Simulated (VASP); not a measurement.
Runs of VASP 6.6.1 on PdS2. It takes space group P-3m1 (No. 164, trigonal). The conventional cell has a = 3.514 Å, b = 3.514 Å, c = 5.669 Å, α = 90.00°, β = 90.00°, γ = 120.00°. Around Pd (site symmetry -3m) lie 6 S at 2.48 Å. S (site symmetry 3m) is surrounded by 3 Pd at 2.48 Å. The cell comes from a database or a generator and needn't be the stable form of this composition.

```tsv
level	potentials or basis	spin	U	fixed moment (μB)	gap on the mesh (eV)	pressure (GPa)	moment (μB)	largest force (eV/Å)
r2SCAN	VASP PAW PBE potentials, release 64 (Pd, S)	collinear, ferromagnetic start	-	-	0.36	-8.7	0.00	1.63
r2SCAN	VASP PAW PBE potentials, release 64 (Pd, S)	off	-	-	0.36	-8.7	-	1.63
r2SCAN+U	VASP PAW PBE potentials, release 64 (Pd, S)	collinear, ferromagnetic start	Pd d U = 2 eV	-	0.30	-9.4	0.00	1.68
LDA+U	VASP PAW LDA potentials, release 64 (Pd, S)	collinear, ferromagnetic start	Pd d U = 5 eV	-	(b)	(a)	0.00	2.01
r2SCAN+U	VASP PAW PBE potentials, release 64 (Pd, S)	collinear, ferromagnetic start	Pd d U = 2 eV	1	-	-8.1	1.00	1.05
r2SCAN+U	VASP PAW PBE potentials, release 64 (Pd, S)	collinear, random start	Pd d U = 2 eV	-	0.30	-9.4	0.00	1.68
r2SCAN	VASP PAW PBE potentials, release 64 (Pd, S)	collinear, random start	-	-	0.36	-8.7	0.00	1.63
r2SCAN	VASP PAW PBE potentials, release 64 (Pd, S)	collinear, zero start	-	-	0.36	-8.7	0.00	1.63
r2SCAN	VASP PAW PBE potentials, release 64 (Pd, S)	collinear, ferromagnetic start	-	1	-	-7.3	1.00	1.00
r2SCAN+U	VASP PAW PBE potentials, release 64 (Pd, S)	collinear, zero start	Pd d U = 2 eV	-	0.30	-9.4	0.00	1.68
```

Alike in all rows: task single point; cell as given; k mesh 6 × 6 × 4; cutoff (eV) 520; smearing gaussian 0.05 eV.

Question: Fill in the values left out.

Answer: (a) -15.9; (b) none.

Caveats: the PAW data sets were made with another functional, which shifts forces and pressure a little (some runs); the total moment is fixed, so each spin has its own Fermi level (some runs); forces of over 1 eV/Å show positions far from the minimum, so gaps and moduli don't describe the material at rest (some runs).

A k mesh can miss the band edges, and the runs leave out spin-orbit coupling on Pd.

Wall-clock times with 3 atoms in the input: LDA+U single point, 48 s; r2SCAN single point (5 runs), 69 s to 2.4 min each; r2SCAN+U single point (4 runs), 1.9 to 3.5 min each. They ran on one MPI rank of Intel Xeon Platinum 8488C (Sapphire Rapids). Launch command: `mpirun -np 1 vasp_std > vasp.out`. This isn't a like-for-like benchmark. The hosts were shared, so the times are rough.
